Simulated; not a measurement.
Theory: DFT PBE, scalar-relativistic, plane waves, PAW. Settings: cutoff 420 eV, Γ-centred meshes spaced at most about 0.3 Å⁻¹, and about 0.25 Å⁻¹ or finer for metals (2π included), Gaussian smearing. No spin polarisation.

These are static total energies at zero pressure.

Two relaxed structures of CdHg₂O₃:

A.

```cif
data_structure
_symmetry_space_group_name_H-M 'C2'
_symmetry_Int_Tables_number 5
_cell_length_a 6.1762
_cell_length_b 3.5873
_cell_length_c 9.3357
_cell_angle_alpha 90.000
_cell_angle_beta 102.022
_cell_angle_gamma 90.000
_cell_volume 202.30
loop_
_atom_site_label
_atom_site_type_symbol
_atom_site_symmetry_multiplicity
_atom_site_Wyckoff_symbol
_atom_site_fract_x
_atom_site_fract_y
_atom_site_fract_z
_atom_site_occupancy
Cd1 Cd 2 a 0.50000 0.31875 0.00000 1
Hg1 Hg 4 c 0.85312 0.07032 0.32282 1
O1 O 4 c 0.28293 0.83400 0.87130 1
O2 O 2 b 0.50000 0.87260 0.50000 1
```

B.

```cif
data_structure
_symmetry_space_group_name_H-M 'Immm'
_symmetry_Int_Tables_number 71
_cell_length_a 3.4727
_cell_length_b 4.7822
_cell_length_c 10.4649
_cell_angle_alpha 90.000
_cell_angle_beta 90.000
_cell_angle_gamma 90.000
_cell_volume 173.79
loop_
_atom_site_label
_atom_site_type_symbol
_atom_site_symmetry_multiplicity
_atom_site_Wyckoff_symbol
_atom_site_fract_x
_atom_site_fract_y
_atom_site_fract_z
_atom_site_occupancy
Cd1 Cd 2 d 0.00000 0.50000 0.00000 1
Hg1 Hg 4 j 0.00000 0.50000 0.66674 1
O1 O 4 i 0.00000 0.00000 0.65769 1
O2 O 2 a 0.00000 0.00000 0.00000 1
```

**Question.** Which form is favoured at zero pressure, and by what margin per atom?

**Answer.** A is lower, by 131 meV/atom. A has space group C2 (No. 5), 16.9 Å³/atom and a gap of 0.87 eV on its mesh; B has Cd and Hg ordered on rock salt sites, space group Immm (No. 71), 14.5 Å³/atom and no gap. Counting O atoms around Cd and Hg (those within 1.25 times the shortest such distance or 1.15 times the sum of covalent radii; the shortest distance is added where it is long for a bond), A has Cd 6, Hg 2 and B has Cd 6, Hg 6 from 2.4 Å. The lower one is the more open, so pressure narrows the difference. Both come from invented guesses.

These runs have no spin–orbit coupling, which can matter for Hg. Kohn–Sham gaps at this level usually fall short of measured ones. The missing spin–orbit coupling can work the other way here. Cells relaxed within their symmetry can be saddle points.
